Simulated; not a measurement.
# How the conductance of Hf/AlN/Mg changes with thickness, part 4 of 6

Wanted: T(E), the conductance and its decay constant for Hf/AlN/Mg. The lower electrode is Hf hcp(0001), the upper one Mg hcp(0001); the barrier is AlN zinc blende(111) (whole bilayers). In the first transport cell, after relaxation, the nearest pair of electrode and barrier is Hf–N at 2.10 Å, along the normal, at the lower face and Mg–Al at 3.17 Å, at a slant, at the upper one. All share a net of side 3.2 Å, which strains the lower electrode by +0.0 %, the upper one by +0.3 % and the barrier by +2.9 %, against typed lattice constants near PBE's. The first steps treat the bulk electrodes alone.

PBE DFT, plane waves, PAW files (the session's first sound run).

So far, channels of the lower lead: step 5 (T(E) of the junction) 0.667. Also transmission at the Fermi level (a spin, zone mean): step 5 0.00457.

## Step 6: Conductance, atomic planes in the barrier 4, gap between the electrodes 7.81 Å

Level of this step: PBE DFT, plane waves, PAW files; ballistic transmission by layer matching between semi-infinite leads.

System of this step: Hf/AlN/Mg. The cell holds 26 atoms: 11 Hf, 2 N, 2 Al and 11 Mg. Its edges and angles: a = 3.200 Å, b = 3.200 Å, c = 73.135 Å, α = 90.0°, β = 90.0°, γ = 120.0°. Regions: left electrode, 11 atoms (11 Hf); barrier, 4 atoms (2 N and 2 Al); right electrode, 11 atoms (11 Mg). Vacuum lies along c.

The conductance needs T(E) within ten thermal energies of the Fermi level, on steps under 1.5 kT, and a finer mesh (30×30), since the current can rest on few wavevectors.

Contents of input.yaml:

```yaml
crystal:
  lattice:
    - [3.2, 0.0, 0.0]
    - [-1.6, 2.7712812921, 0.0]
    - [0.0, 0.0, 73.1354229987]
  atoms:
    - { symbol: Hf, position: [0.0, 0.0, 0.0957128531] }
    - { symbol: Hf, position: [0.33333333, 0.66666667, 0.1304332319] }
    - { symbol: Hf, position: [0.0, 0.0, 0.1651536107] }
    - { symbol: Hf, position: [0.33333333, 0.66666667, 0.1998739895] }
    - { symbol: Hf, position: [0.0, 0.0, 0.2345943683] }
    - { symbol: Hf, position: [0.33333333, 0.66666667, 0.269314747] }
    - { symbol: Hf, position: [0.0, 0.0, 0.3040351258] }
    - { symbol: Hf, position: [0.33333333, 0.66666667, 0.3387555046] }
    - { symbol: Hf, position: [0.0, 0.0, 0.3734758834] }
    - { symbol: Hf, position: [0.33333333, 0.66666667, 0.4081962622] }
    - { symbol: Hf, position: [0.0, 0.0, 0.4442791835] }
    - { symbol: "N", position: [0.0, 0.0, 0.4730323058] }
    - { symbol: Al, position: [0.33333333, 0.66666667, 0.4809228432] }
    - { symbol: "N", position: [0.33333333, 0.66666667, 0.5070682097] }
    - { symbol: Al, position: [0.66666667, 0.33333333, 0.515833718] }
    - { symbol: Mg, position: [0.0, 0.0, 0.551095807] }
    - { symbol: Mg, position: [0.66666667, 0.33333333, 0.586600939] }
    - { symbol: Mg, position: [0.0, 0.0, 0.6218994065] }
    - { symbol: Mg, position: [0.66666667, 0.33333333, 0.6571978741] }
    - { symbol: Mg, position: [0.0, 0.0, 0.6924963416] }
    - { symbol: Mg, position: [0.66666667, 0.33333333, 0.7277948091] }
    - { symbol: Mg, position: [0.0, 0.0, 0.7630932767] }
    - { symbol: Mg, position: [0.66666667, 0.33333333, 0.7983917442] }
    - { symbol: Mg, position: [0.0, 0.0, 0.8336902118] }
    - { symbol: Mg, position: [0.66666667, 0.33333333, 0.8689886793] }
    - { symbol: Mg, position: [0.0, 0.0, 0.9042871469] }
kpoints:
  mp_grid: { grid: [12, 12, 1] }
scf:
  occupations: { method: fermi_dirac, width: 0.1 }
  max_iter: 150
hamiltonian:
  xc: pbe
output:
  transmission:
    kmesh: [30, 30]
    e_range: [-0.26, 0.27]
    de: 0.0375
    leads: [[4, 6], [20, 22]]
```

Started as:

```console
$ dft run input.yaml --threads 4 --pin off --max-ram 12288MiB --backend cpu --events-out ev --progress --plain --runs-dir out
```

Numbers of over 12 decimals in the logs are rounded to 6 here.

Output:

```text
[...]
Crystal: 26 atoms, lattice volume = 648.572 Å³
Basis set: ecut = 420 eV, 12869 PW (Γ)
Bands: 248, of which v1, the nominal top of the filled ones, is band 206 counted from 1 (205 counted from 0)
Symmetry: 6 space group operations
[...]
k-points: 19 of 144 (time reversal used)
[...]
SCF iter   1: F=—  HF=-195943.829539 eV  |F-HF|=—  |Δ(HF+E_count)|=         —  Δρ=1.08e-2  dr2=5.70e2  ethr=1.77e-3  ⟨swp⟩=6.5  Hψ=19503  notcnv=0  defer=61
[...]
SCF iter  10: F=-195942.957066 eV  HF=-195942.957066 eV  |F-HF|=6.46e-9  |Δ(HF+E_count)|=   4.78e-8  Δρ=6.95e-7  dr2=1.19e-8  ethr=2.43e-11  ⟨swp⟩=15.5  Hψ=20226  notcnv=0
SCF 1 converged in 10 iterations: F = -195942.957066 eV  dr2 = 1.19e-8
[...]
transmission: 491 of 4823 steps passed
transmission: 968 of 4823 steps passed
[...]
transmission: 4823 of 4823 steps passed
SCF converged after 10 iterations
Free energy (F): -195942.957066 eV
[...]
Internal energy: -195942.407191 eV  (E = F + TS)
E sigma→0 (E₀):  -195942.682129 eV
Entropy (-TS):   -0.549875 eV (-21.149 meV/atom)
Fermi energy:    9.742657 eV
[...]
--- Band table (eV; the first three rows and the last of 19) ---
  k-point 0: bands = [... 202 lower, 10.1050, 10.2209, 10.2922, 10.3588, 10.6774, 10.7487, 10.7487, 10.7559, ... 38 higher]
  k-point 1: bands = [... 202 lower, 9.9430, 10.0427, 10.2936, 10.3647, 10.4410, 10.4652, 10.5063, 10.5651, ... 38 higher]
  k-point 2: bands = [... 202 lower, 9.7296, 9.7835, 9.8388, 9.8466, 9.9614, 10.0530, 10.1327, 10.3199, ... 38 higher]
  k-point 18: bands = [... 202 lower, 9.4663, 9.5316, 9.5417, 9.5973, 9.6064, 9.6402, 9.7007, 9.7283, ... 38 higher]
--- Transmission ---
  basis      : 85 plane waves across, 53 finite elements along
  points     : 91, standing for a mesh of 30 x 30
  filling    : by the input's occupations and mesh, since the crystals that have channels conduct as metals do. If one of these is a semiconductor, that mesh has misplaced its level
[...]
filled         : 25.4 meV under the level at which it is neutral
    channels       : 6.733333e-1 a spin
    conductance    : 5.8260e14 S/m² at 300 K; may be off by some 0.0 % by where its bands' edges are placed, 7.5 % from the k-mesh, 1.8 % from the distance to neutral
    slowest decay  : 0.0549 /Å at (0.2000, 0.0000)
[...]
filled         : 37.7 meV under the level at which it is neutral
    channels       : 8.744444e-1 a spin
[...]
slowest decay  : 0.0018 /Å at (0.2333, 0.0333)
  junction   : crystal 0 to crystal 1, 20.27 to 50.05 Å
    transmission   : 6.638425e-3 a spin
    conductance    : 5.4520e12 S/m² at 300 K (6.3403e12 on every other point, 5.5364e12 on every other energy)
    error estimate : 1.5 % from the energy spacing and 2.7 % from band edges of the leads and from resonances (wavevectors taken as independent; lower de), 26.2 % from the k-mesh, 32.4 % from the steps of its leads' Hamiltonians or their offsets (lay more layers), 4.5 % from the distance to neutral
    resistance     : 1.8191e-1 Ω µm² beyond half of each lead's own
```

The job ended after 4.3 min (4 threads of Arm Neoverse V2, shared host; peak memory 4.3 GiB).

Numbers from this step:

* free energy: -195942.9571 eV
* Fermi energy: 9.743 eV
* transmission at the Fermi level (a spin, zone mean): 0.006638
* channels of the lower lead: 0.6733
* channels of the upper lead: 0.8744
* ballistic conductance of the lower lead: 5.83e14 S/m²
* potential step in the upper lead: 7.6 meV
* ballistic conductance of the upper lead: 7.66e14 S/m²
* junction conductance: 5.45e12 S/m²
* error estimates by source, in the log's order: 1.5, 2.7, 26.2, 32.4, 4.5 %
* resistance-area product beyond the leads: 0.1819 Ω um²

One spin. The transmission, zone mean by energy, zero at the Fermi level:

```csv
energy (eV),"transmission, zone mean"
-0.260,0.0118
-0.223,0.0108
-0.185,0.0102
-0.147,0.00806
-0.110,0.00677
-0.072,0.00582
-0.035,0.00519
0.003,0.00664
0.040,0.00628
0.077,0.00600
0.115,0.00789
0.152,0.0107
0.190,0.0139
0.228,0.0212
0.265,0.0205
```

One spin. Open channels, zone mean against energy, zero at the Fermi level:

```csv
energy (eV),lower lead,upper lead
-0.260,0.513,0.854
-0.223,0.52,0.881
-0.185,0.618,0.881
-0.147,0.618,0.834
-0.110,0.644,0.814
-0.072,0.624,0.868
-0.035,0.64,0.841
0.003,0.673,0.874
0.040,0.68,0.901
0.077,0.707,0.874
0.115,0.72,0.901
0.152,0.792,1.00
0.190,0.887,0.961
0.228,0.953,1.02
0.265,1.04,0.957
```

Transmission over k1 and k2. At 0.0025 eV from the Fermi level.

Ten even steps from '_' (0.000) to '@' (0.080), each cell a mean:
```
______________@@..@@____________________..__::..--____..____
________________________________________++____..::____::::__
________________________________________..______....____..__
____________________________________________..__..::..____..
::##______________________________________%%--..::______::::
::==______________________________________....==--________::
..##________________..........________________##..____::::__
__________________......======......__________________....__
__________________::..++====--====::..______________________
__________________....++==::..::--==--..____________________
____________________..::==::......--++....__________________
____________________....====::....::==++....________________
________________________..--==------==++..::________________
__________________________..::::==++++::..::________________
____----______==____________................______________==
::::________--##..________________________________________**
::..::______::..::@@______________________________________@@
..::............::..________________________________________
__________....______________________________________________
____--..____..______==______________________________________
______::____--::..__::____________________**__**____________
____________::::--..______________________++::++..__________
```
Columns: k1 (b1) from -0.5 to 0.467; rows upwards: k2 (b2) from -0.5 to 0.467.

G = 5.5e12 S/m² (1/G = 0.183 Ω µm²). The largest error estimate is 32 %, from the leads' potential steps. In the worse lead the potential repeats within 32 meV, which the program flags as too much for a lead, so G carries that doubt. By hand, Landauer's formula with T at one energy: G = (e²/h) ΣT / A = 3.874e-5 S × 0.0133 / 8.868 Å² = 5.8e12 S/m², with T summed over both spins. The printed value averages T over the Fermi window and is 0.94 times this.

## Step 7: Conductance, 28 atoms

System of this step: Hf/AlN/Mg. The cell holds 28 atoms: 11 Hf, 3 N, 3 Al and 11 Mg. Its edges and angles: a = 3.200 Å, b = 3.200 Å, c = 75.654 Å, α = 90.0°, β = 90.0°, γ = 120.0°. Regions: left electrode, 11 atoms (11 Hf); barrier, 6 atoms (3 N and 3 Al); right electrode, 11 atoms (11 Mg). Vacuum lies along c.

Barrier layers are added or taken out in the middle, and the relaxed faces stay.

Contents of input.yaml:

```yaml
crystal:
  lattice:
    - [3.2, 0.0, 0.0]
    - [-1.6, 2.7712812921, 0.0]
    - [0.0, 0.0, 75.6541596109]
  atoms:
    - { symbol: Hf, position: [0.0, 0.0, 0.092526307] }
    - { symbol: Hf, position: [0.33333333, 0.66666667, 0.1260907482] }
    - { symbol: Hf, position: [0.0, 0.0, 0.1596551894] }
    - { symbol: Hf, position: [0.33333333, 0.66666667, 0.1932196305] }
    - { symbol: Hf, position: [0.0, 0.0, 0.2267840717] }
    - { symbol: Hf, position: [0.33333333, 0.66666667, 0.2603485128] }
    - { symbol: Hf, position: [0.0, 0.0, 0.293912954] }
    - { symbol: Hf, position: [0.33333333, 0.66666667, 0.3274773952] }
    - { symbol: Hf, position: [0.0, 0.0, 0.3610418363] }
    - { symbol: Hf, position: [0.33333333, 0.66666667, 0.3946062775] }
    - { symbol: Hf, position: [0.0, 0.0, 0.4294878983] }
    - { symbol: "N", position: [0.0, 0.0, 0.4572837495] }
    - { symbol: Al, position: [0.33333333, 0.66666667, 0.4649115891] }
    - { symbol: "N", position: [0.33333333, 0.66666667, 0.490186504] }
    - { symbol: Al, position: [0.66666667, 0.33333333, 0.4981852122] }
    - { symbol: "N", position: [0.66666667, 0.33333333, 0.523479275] }
    - { symbol: Al, position: [0.0, 0.0, 0.5319529551] }
    - { symbol: Mg, position: [0.33333333, 0.66666667, 0.5660410715] }
    - { symbol: Mg, position: [0.0, 0.0, 0.6003641392] }
    - { symbol: Mg, position: [0.33333333, 0.66666667, 0.634487423] }
    - { symbol: Mg, position: [0.0, 0.0, 0.6686107067] }
    - { symbol: Mg, position: [0.33333333, 0.66666667, 0.7027339905] }
    - { symbol: Mg, position: [0.0, 0.0, 0.7368572742] }
    - { symbol: Mg, position: [0.33333333, 0.66666667, 0.770980558] }
    - { symbol: Mg, position: [0.0, 0.0, 0.8051038417] }
    - { symbol: Mg, position: [0.33333333, 0.66666667, 0.8392271255] }
    - { symbol: Mg, position: [0.0, 0.0, 0.8733504092] }
    - { symbol: Mg, position: [0.33333333, 0.66666667, 0.907473693] }
kpoints:
  mp_grid: { grid: [12, 12, 1] }
scf:
  occupations: { method: fermi_dirac, width: 0.1 }
  max_iter: 150
hamiltonian:
  xc: pbe
output:
  transmission:
    kmesh: [30, 30]
    e_range: [-0.26, 0.27]
    de: 0.0375
    leads: [[4, 6], [22, 24]]
```

Output:

```text
[...]
Crystal: 28 atoms, lattice volume = 670.909 Å³
Basis set: ecut = 420 eV, 13297 PW (Γ)
Bands: 252, of which v1, the nominal top of the filled ones, is band 210 counted from 1 (209 counted from 0)
Symmetry: 6 space group operations
[...]
k-points: 19 of 144 (time reversal used)
[...]
SCF iter   1: F=—  HF=-196868.081050 eV  |F-HF|=—  |Δ(HF+E_count)|=         —  Δρ=1.11e-2  dr2=6.73e2  ethr=1.77e-3  ⟨swp⟩=6.7  Hψ=20063  notcnv=0  defer=47
[...]
SCF iter  10: F=-196867.107762 eV  HF=-196867.107762 eV  |F-HF|=3.02e-8  |Δ(HF+E_count)|=   2.28e-7  Δρ=1.84e-6  dr2=8.46e-8  ethr=2.38e-11  ⟨swp⟩=15.4  Hψ=19945  notcnv=0
SCF 1 converged in 10 iterations: F = -196867.107762 eV  dr2 = 8.46e-8
[...]
transmission: 518 of 5096 steps passed
transmission: 1022 of 5096 steps passed
[...]
transmission: 5096 of 5096 steps passed
SCF converged after 10 iterations
Free energy (F): -196867.107762 eV
[...]
Internal energy: -196866.558923 eV  (E = F + TS)
E sigma→0 (E₀):  -196866.833342 eV
Entropy (-TS):   -0.548839 eV (-19.601 meV/atom)
Fermi energy:    9.711804 eV
[...]
--- Band table (eV; the first three rows and the last of 19) ---
  k-point 0: bands = [... 206 lower, 10.0737, 10.1826, 10.2609, 10.3265, 10.6456, 10.7176, 10.7176, 10.7249, ... 38 higher]
  k-point 1: bands = [... 206 lower, 9.9113, 10.0118, 10.2622, 10.3296, 10.4101, 10.4342, 10.4748, 10.5327, ... 38 higher]
  k-point 2: bands = [... 206 lower, 9.6985, 9.7525, 9.8096, 9.8132, 9.9289, 10.0215, 10.0972, 10.2887, ... 38 higher]
  k-point 18: bands = [... 206 lower, 9.4370, 9.4980, 9.5146, 9.5659, 9.5758, 9.6091, 9.6700, 9.6980, ... 38 higher]
--- Transmission ---
  basis      : 85 plane waves across, 56 finite elements along
  points     : 91, standing for a mesh of 30 x 30
[...]
filled         : 25.4 meV under the level at which it is neutral
    channels       : 6.733333e-1 a spin
[...]
slowest decay  : 0.0549 /Å at (0.2000, 0.0000)
[...]
filled         : 38.0 meV under the level at which it is neutral
    channels       : 8.744444e-1 a spin
[...]
slowest decay  : 0.0023 /Å at (0.2333, 0.0333)
  junction   : crystal 0 to crystal 1, 20.27 to 52.57 Å
    transmission   : 3.102461e-3 a spin
[...]
resistance     : 3.9177e-1 Ω µm² beyond half of each lead's own
```

The job ended after 5.7 min (4 threads; peak memory 4.5 GiB).

Numbers from this step:

```yaml
free_energy: -196867.1078 eV
fermi_energy: 9.712 eV
transmission_at_the_fermi_level_a_spin_zone_mean: 0.003102
potential_step_in_the_upper_lead: 8 meV
ballistic_conductance_of_the_upper_lead: 7.65e14 S/m²
junction_conductance: 2.54e12 S/m²
error_estimates_by_source_in_the_log_s_order: 2.5, 0.5, 37.8, 43.2, 23.1 %
resistance_area_product_beyond_the_leads: 0.3918 Ω um²
```

One spin. Transmission, zone mean against energy, zero at the Fermi level:

```csv
energy (eV),"transmission, zone mean"
-0.260,0.00170
-0.223,0.00161
-0.185,0.00164
-0.147,0.00154
-0.110,0.00151
-0.072,0.00157
-0.035,0.00186
0.003,0.00310
0.040,0.00354
0.077,0.00443
0.115,0.00499
0.152,0.00513
0.190,0.00553
0.228,0.00664
0.265,0.00567
```

One spin. Open channels, zone mean against energy, zero at the Fermi level:

```csv
energy (eV),lower lead,upper lead
-0.260,0.513,0.854
-0.223,0.52,0.881
-0.185,0.618,0.881
-0.147,0.618,0.834
-0.110,0.644,0.814
-0.072,0.624,0.868
-0.035,0.64,0.828
0.003,0.673,0.874
0.040,0.68,0.901
0.077,0.707,0.874
0.115,0.72,0.901
0.152,0.792,1.00
0.190,0.887,0.961
0.228,0.953,1.02
0.265,1.04,0.957
```

Transmission over k1 and k2. At 0.0025 eV from the Fermi level.

Ten even steps from '0' (0.0000) to '9' (0.0664), each cell a mean:
```
000000062600000000000012100000
000000000000000000000000100000
000000000000000000000000000000
000000000000000000000000000000
650000000000000000000662100012
940000000000000000000139100001
050000000000000000000005000000
000000000000000000000000000000
000000000001111110000000000000
000000000001100001000000000000
000000000000100000100000000000
000000000000010000110000000000
000000000000001100110000000000
000000000000000011100000000000
000000030000000000000000000003
610000191000000000000000000005
921000138700000000000000000007
011000011000000000000000000000
000000000000000000000000000000
000000100000000000000000000000
000000120000000000000414000000
000000188100000000000389100000
```
Columns: k1 (b1) from -0.5 to 0.467; rows upwards: k2 (b2) from -0.5 to 0.467.

G = 2.5e12 S/m² (1/G = 0.393 Ω µm²), 0.47 times the step before of this kind. The largest error estimate is 43 %, from the leads' potential steps. In the worse lead the potential repeats within 32 meV, which the program flags as too much for a lead, so G carries that doubt.

## Step 8: Conductance on a fine mesh, atomic planes in the barrier 8, gap between the electrodes 12.85 Å

System of this step: Hf/AlN/Mg. The cell holds 30 atoms: 11 Hf, 4 N, 4 Al and 11 Mg. Its edges and angles: a = 3.200 Å, b = 3.200 Å, c = 78.173 Å, α = 90.0°, β = 90.0°, γ = 120.0°. Regions: left electrode, 11 atoms (11 Hf); barrier, 8 atoms (4 N and 4 Al); right electrode, 11 atoms (11 Mg). Vacuum lies along c.

Barrier layers are added or taken out in the middle, and the relaxed faces stay.

Contents of input.yaml:

```yaml
crystal:
  lattice:
    - [3.2, 0.0, 0.0]
    - [-1.6, 2.7712812921, 0.0]
    - [0.0, 0.0, 78.1728962231]
  atoms:
    - { symbol: Hf, position: [0.0, 0.0, 0.0895451024] }
    - { symbol: Hf, position: [0.33333333, 0.66666667, 0.1220280948] }
    - { symbol: Hf, position: [0.0, 0.0, 0.1545110871] }
    - { symbol: Hf, position: [0.33333333, 0.66666667, 0.1869940794] }
    - { symbol: Hf, position: [0.0, 0.0, 0.2194770718] }
    - { symbol: Hf, position: [0.33333333, 0.66666667, 0.2519600641] }
    - { symbol: Hf, position: [0.0, 0.0, 0.2844430565] }
    - { symbol: Hf, position: [0.33333333, 0.66666667, 0.3169260488] }
    - { symbol: Hf, position: [0.0, 0.0, 0.3494090411] }
    - { symbol: Hf, position: [0.33333333, 0.66666667, 0.3818920335] }
    - { symbol: Hf, position: [0.0, 0.0, 0.4156497659] }
    - { symbol: "N", position: [0.0, 0.0, 0.4425500326] }
    - { symbol: Al, position: [0.33333333, 0.66666667, 0.4499321026] }
    - { symbol: "N", position: [0.33333333, 0.66666667, 0.4743926578] }
    - { symbol: Al, position: [0.66666667, 0.33333333, 0.482133647] }
    - { symbol: "N", position: [0.66666667, 0.33333333, 0.5066127332] }
    - { symbol: Al, position: [0.0, 0.0, 0.5143537225] }
    - { symbol: "N", position: [0.0, 0.0, 0.5388328087] }
    - { symbol: Al, position: [0.33333333, 0.66666667, 0.5470334662] }
    - { symbol: Mg, position: [0.66666667, 0.33333333, 0.5800232609] }
    - { symbol: Mg, position: [0.33333333, 0.66666667, 0.6132404368] }
    - { symbol: Mg, position: [0.66666667, 0.33333333, 0.6462642658] }
    - { symbol: Mg, position: [0.33333333, 0.66666667, 0.6792880948] }
    - { symbol: Mg, position: [0.66666667, 0.33333333, 0.7123119237] }
    - { symbol: Mg, position: [0.33333333, 0.66666667, 0.7453357527] }
    - { symbol: Mg, position: [0.66666667, 0.33333333, 0.7783595817] }
    - { symbol: Mg, position: [0.33333333, 0.66666667, 0.8113834106] }
    - { symbol: Mg, position: [0.66666667, 0.33333333, 0.8444072396] }
    - { symbol: Mg, position: [0.33333333, 0.66666667, 0.8774310686] }
    - { symbol: Mg, position: [0.66666667, 0.33333333, 0.9104548976] }
kpoints:
  mp_grid: { grid: [12, 12, 1] }
scf:
  occupations: { method: fermi_dirac, width: 0.1 }
  max_iter: 150
hamiltonian:
  xc: pbe
output:
  transmission:
    kmesh: [30, 30]
    e_range: [-0.26, 0.27]
    de: 0.0375
    leads: [[4, 6], [24, 26]]
```

Output:

```text
[...]
Crystal: 30 atoms, lattice volume = 693.245 Å³
Basis set: ecut = 420 eV, 13725 PW (Γ)
Bands: 257, of which v1, the nominal top of the filled ones, is band 214 counted from 1 (213 counted from 0)
Symmetry: 6 space group operations
[...]
k-points: 19 of 144 (time reversal used)
[...]
channels       : 6.733333e-1 a spin
[...]
slowest decay  : 0.0549 /Å at (0.2000, 0.0000)
[...]
filled         : 38.1 meV under the level at which it is neutral
    channels       : 8.744444e-1 a spin
[...]
slowest decay  : 0.0024 /Å at (0.2333, 0.0333)
  junction   : crystal 0 to crystal 1, 20.27 to 55.09 Å
    transmission   : 1.532587e-4 a spin
[...]
resistance     : 7.4872e0 Ω µm² beyond half of each lead's own
[key lines of the parts left out:]
SCF converged after 11 iterations
Free energy (F): -197791.270543 eV
Fermi energy:    9.682115 eV
```

Wall time 6.3 min (4 threads); peak memory 4.7 GiB; 23 min of CPU time.

One spin. The transmission, zone mean by energy, zero at the Fermi level:

```csv
energy (eV),"transmission, zone mean"
-0.260,2.3e-4
-0.223,2.1e-4
-0.185,2.1e-4
-0.147,1.9e-4
-0.110,1.6e-4
-0.072,1.5e-4
-0.035,1.4e-4
0.003,1.5e-4
0.040,1.5e-4
0.077,1.6e-4
0.115,2.0e-4
0.152,2.7e-4
0.190,3.5e-4
0.228,5.4e-4
0.265,4.9e-4
```

G = 1.3e11 S/m² (1/G = 7.49 Ω µm²), 0.053 times the step before of this kind. Apart from band edges and resonances, the largest error estimate is 29 %, from the leads' potential steps. For edges and narrow resonances that could lie between the energies solved the program puts 332 %, while dropping every other energy moves G by 3.3 %. In the worse lead the potential repeats within 32 meV, which the program flags as too much for a lead, so G carries that doubt.

(Part 4 of 6 ends here.)

[Logs are printed without paths, hosts, clocks, repeated set-up lines and the standing remarks that a program may print on its own settings, such as how far it seeks lower states.]

[Hosts, paths, dates, database ids (printed as entryN), source tags and the programs' standing remarks are cut or masked in the printed files.]
